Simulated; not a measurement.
All numbers below come from DFT PBE, scalar-relativistic, plane waves, PAW. All cells share a 420 eV cutoff and Γ-centred k meshes spaced about 0.3 Å⁻¹ or finer (0.25 for metals, 2π included). No spin polarisation.

Temperature and zero-point effects are left out.

Two relaxed structures of Be₃CdS₄:

A.

```
Be Cd S
1.0
     5.15147    0.00000    0.00000
     0.00000    5.15147    0.00000
     0.00000    0.00000    5.15147
Be Cd S
3 1 4
Cartesian
  0.0000 2.5757 2.5757
  2.5757 0.0000 2.5757
  2.5757 2.5757 0.0000
  0.0000 0.0000 0.0000
  3.7377 3.7377 1.4138
  1.4138 1.4138 1.4138
  3.7377 1.4138 3.7377
  1.4138 3.7377 3.7377
```

B.

```
Be Cd S
1.0
     3.58664    0.00000    0.00000
    -1.79332    3.10612    0.00000
     0.00000    0.00000   12.18324
Be Cd S
3 1 4
Direct
  0.00000 0.00000 0.74803
  0.33333 0.66667 0.97762
  0.33333 0.66667 0.51996
  0.00000 0.00000 0.23937
  0.00000 0.00000 0.03341
  0.00000 0.00000 0.57550
  0.33333 0.66667 0.34923
  0.33333 0.66667 0.80488
```

Task: Which would you expect to be lower, and how large is the difference?

Result: A is lower, by 9 meV/atom. A has Be and Cd ordered on zinc blende sites, space group P-43m (No. 215), 17.1 Å³/atom and a gap of 3.25 eV on its mesh; B has Be and Cd ordered on wurtzite sites, space group P3m1 (No. 156), 17.0 Å³/atom and a gap of 1.92 eV. In A, Be is surrounded by 4 S at 2.17 Å; Cd is surrounded by 4 S at 2.45 Å; around S lie 3 Be at 2.17 Å and 1 Cd at 2.45 Å. In B, Be on its first site has 4 S at 2.10–2.18 Å; around Cd lie 4 S at 2.47–2.51 Å; S on its first site has 3 Be at 2.18 Å and 1 Cd at 2.51 Å; 5 more sites not described. Both come from trial cells of a structure search, whose lowest cell (Pmn2_1, 16.9 Å³/atom) lies 58 meV/atom below the lower of the two.

Kohn–Sham gaps at this level usually fall short of measured ones. Cells relaxed within their symmetry can be saddle points. Some types were kept out of the candidates beforehand, so the set may lack a known form.

Cost: 3 of the runs behind this (PBE cell relaxation; inputs of 8 to 16 atoms) took 47 s to 4 min of wall time each, on one thread of AMD EPYC 7R43 (Zen 3). Launch command: `dft run input.yaml --threads 1 --pin off --max-ram 2560MiB --backend cpu --events-out ev --progress --plain --runs-dir out`. The hosts were shared, so the times are rough. The program was a development build.
